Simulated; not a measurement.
**MgH$_{4}$Cl$_{2}$O$_{2}$, a slab in vacuum**

```
Mg Cl O H
1.0
     5.58124    0.00000    0.00000
     0.51952    3.57685    0.00000
     0.00000    0.00000   21.66264
Mg Cl O H
1 2 2 4
Direct
  0.87087 0.13515 0.54376
  0.10205 0.55848 0.60762
  0.66603 0.65621 0.48141
  0.61564 0.13351 0.60046
  0.15679 0.07556 0.48476
  0.73417 0.87329 0.39238
  0.46490 0.26618 0.60443
  0.16992 0.17041 0.44556
  0.32414 0.90073 0.48486
```

Level: RPBE, dipole correction along c, no spin polarisation; 420 eV; 3×5×1 (shifted by 0.5, 0.5, 0 steps) mesh; gaussian occupations (width 0.0138 eV); the program, fixed geometry.

(1) How is the charge shared?

(2) Is it stable against the elements?

(3) Metal or insulator?

(4) Where is the largest force?

Origin: a slab in vacuum, so it need not be a known compound. Caveats: the exchange-correlation potential is rough where the density is thin; many states at the Fermi level without spin polarisation, so a magnetic state may lie lower; the k mesh is coarse if the cell is a metal; atoms or cell far from equilibrium; the gap is not wide against the smearing; forces of this functional can be a tenth off on these datasets; stress is the mean over slab and vacuum.

## Answers

(1) Bader charges in e: Mg +1.74, H -0.01 to +0.60, Cl -0.67 to -0.57, O -1.20 to -1.04. In the mean Mg gives up most and O takes most.

(2) -0.54 eV an atom against the elements' usual phases (free molecules for gases, crystals otherwise, with no correction for O₂ or N₂), so it is bound against them; other compounds may still compete. Relaxing would lower it.

(3) Counting bands on this mesh leaves a gap of 0.06 eV, but it is narrow, so a finer mesh and a narrower smearing would have to settle it.

(4) The largest is on H7: 3.98 eV/Å, components (-3.36, 2.01, 0.71). It makes 175° with the line to a nearest neighbour, O4 at 0.91 Å, pointing away from it.

Timing: the run behind this (9 atoms in its input) took 82 s of wall time on 2 threads (processor not recorded). The program was a development build.
